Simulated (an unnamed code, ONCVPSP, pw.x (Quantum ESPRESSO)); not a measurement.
## What a changed setting does to a pw.x run (fcc Hf)

Potential: optimised norm-conserving Vanderbilt (ONCV), ONCVPSP 4.0.1.1 (patched build), PBEsol; core [Kr] 4d10 4f14, reference 5s2 5p6 5d2 6s1 6p1; waves: 5s+6s: rc 1.95 bohr, ncon 3, nbas 7, qcut 7.4 1/bohr, 2 projectors; 5p+6p: rc 2.55 bohr, ncon 4, nbas 7, qcut 4.3 1/bohr, 2 projectors; 5d: rc 3.20 bohr, ncon 3, nbas 7, qcut 5.1 1/bohr, 3 projectors, debl 1.4 Ha; local part: polynomial inside 1.30 bohr (lpopt 5, dvloc0 4 Ha); core correction: Teter function, fcfact 5.25, rcfact 1.

The reference run (k-mesh 13³, cutoffs 50/200 Ry, Fermi–Dirac 0.01 Ry, mixing_beta 0.4, conv_thr 1e-9, no spin) gives -1.11 GPa at 21.622 Å³/atom, where all-electron LAPW gives 0.13 GPa. This run, with its own iteration cap, changes ecutrho/ecutwfc to 1.2, a wrong or extreme entry chosen on purpose.

```
&control
  calculation='scf', prefix='x', pseudo_dir='./', outdir='./tmp', tstress=.true., disk_io='none'
/
&system
  ibrav=0, nat=1, ntyp=1, ecutwfc=50, ecutrho=60, nbnd=14,
  occupations='smearing', smearing='fd', degauss=0.01
/
&electrons
  conv_thr=1e-09, mixing_beta=0.4, electron_maxstep=70
/
ATOMIC_SPECIES
Hf 1.0 Hf.UPF
CELL_PARAMETERS angstrom
  0.00000000 2.21116910 2.21116910
  2.21116910 0.00000000 2.21116910
  2.21116910 2.21116910 0.00000000
ATOMIC_POSITIONS crystal
Hf 0.0000 0.0000 0.0000
K_POINTS automatic
13 13 13 0 0 0
```

```bash
pw.x < Hf.scf.in > Hf.scf.out
```

Problem. How does the run end?

Solution. It converges in 7 iterations; the free energy moves by -5.3 meV/atom and the pressure by +0.41 GPa. Below 4 the density is truncated and F is no longer variational, so a small shift in one case is no licence.

```
Message from routine set_cutoff:
     ecutrho < 4*ecutwfc, are you sure?
     Message from routine setup:
     using ibrav=0 with symmetry is DISCOURAGED, use correct ibrav instead
     lattice parameter (alat)  =       5.9093  a.u.
     unit-cell volume          =     145.9125 (a.u.)^3
     number of electrons       =        12.00
     number of Kohn-Sham states=           14
     kinetic-energy cutoff     =      50.0000  Ry
     charge density cutoff     =      60.0000  Ry
     scf convergence threshold =      1.0E-09
     Exchange-correlation= PBESOL
     number of k points=    84  Fermi-Dirac smearing, width (Ry)=  0.0100
     Message from routine gk_sort:
     unexpected exit from do-loop
     Message from routine gk_sort:
     unexpected exit from do-loop
     Message from routine gk_sort:
     unexpected exit from do-loop
     Message from routine gk_sort:
     unexpected exit from do-loop
     Message from routine gk_sort:
     unexpected exit from do-loop
     Message from routine gk_sort:
     unexpected exit from do-loop
     [... 1 repeated lines left out ...]
     unexpected exit from do-loop
     [... 1 repeated lines left out ...]
     unexpected exit from do-loop
     [... 1 repeated lines left out ...]
     unexpected exit from do-loop
     [... 1 repeated lines left out ...]
     unexpected exit from do-loop
     [... 1 repeated lines left out ...]
     unexpected exit from do-loop
     [... 1 repeated lines left out ...]
     unexpected exit from do-loop
     [... 1 repeated lines left out ...]
     unexpected exit from do-loop
     [... 1 repeated lines left out ...]
     unexpected exit from do-loop
     [... 1 repeated lines left out ...]
     unexpected exit from do-loop
     [... 1 repeated lines left out ...]
     unexpected exit from do-loop
     [... 1 repeated lines left out ...]
     unexpected exit from do-loop
     [... 1 repeated lines left out ...]
     unexpected exit from do-loop
     [... 1 repeated lines left out ...]
     unexpected exit from do-loop
     [... 1 repeated lines left out ...]
     unexpected exit from do-loop
     [... 1 repeated lines left out ...]
     unexpected exit from do-loop
     [... 1 repeated lines left out ...]
     unexpected exit from do-loop
     [... 1 repeated lines left out ...]
     unexpected exit from do-loop
     [... 1 repeated lines left out ...]
     unexpected exit from do-loop
     [... 1 repeated lines left out ...]
     unexpected exit from do-loop
     [... 1 repeated lines left out ...]
     unexpected exit from do-loop
     [... 1 repeated lines left out ...]
     unexpected exit from do-loop
     [... 1 repeated lines left out ...]
     unexpected exit from do-loop
     [... 1 repeated lines left out ...]
     unexpected exit from do-loop
     [... 1 repeated lines left out ...]
     unexpected exit from do-loop
     [... 1 repeated lines left out ...]
     unexpected exit from do-loop
     [... 1 repeated lines left out ...]
     unexpected exit from do-loop
     [... 1 repeated lines left out ...]
     unexpected exit from do-loop
     [... 1 repeated lines left out ...]
     unexpected exit from do-loop
     [... 1 repeated lines left out ...]
     unexpected exit from do-loop
     iteration #  1     ecut=    50.00 Ry     beta= 0.40
     total energy              =    -103.40419097 Ry
     estimated scf accuracy    <       0.03471368 Ry
     iteration #  2     ecut=    50.00 Ry     beta= 0.40
     total energy              =    -103.40256976 Ry
     estimated scf accuracy    <       0.00667088 Ry
     iteration #  3     ecut=    50.00 Ry     beta= 0.40
     total energy              =    -103.40344282 Ry
     estimated scf accuracy    <       0.00020473 Ry
     iteration #  4     ecut=    50.00 Ry     beta= 0.40
     total energy              =    -103.40345549 Ry
     estimated scf accuracy    <       0.00000227 Ry
     iteration #  5     ecut=    50.00 Ry     beta= 0.40
     total energy              =    -103.40345612 Ry
     estimated scf accuracy    <       0.00000008 Ry
     iteration #  6     ecut=    50.00 Ry     beta= 0.40
     total energy              =    -103.40345616 Ry
     estimated scf accuracy    <          3.7E-09 Ry
     iteration #  7     ecut=    50.00 Ry     beta= 0.40
     the Fermi energy is    14.9512 ev
!    total energy              =    -103.40345616 Ry
     estimated scf accuracy    <          9.1E-11 Ry
     smearing contrib. (-TS)   =      -0.00637999 Ry
     The total energy is F=E-TS. E is the sum of the following terms:
     one-electron contribution =     -20.07442609 Ry
     hartree contribution      =      13.36624968 Ry
     xc contribution           =     -17.68692483 Ry
     ewald contribution        =     -79.00197493 Ry
     convergence has been achieved in   7 iterations
          total   stress  (Ry/bohr**3)                   (kbar)     P=       -7.02
     Message from routine punch:
     Nothing written, as per user request (disk_io='none')
```

The run took about 6.9 s on one core of a shared host (Neoverse-N1, 64 threads, 124 GiB, load 59).

Quantum ESPRESSO was version 7.5.
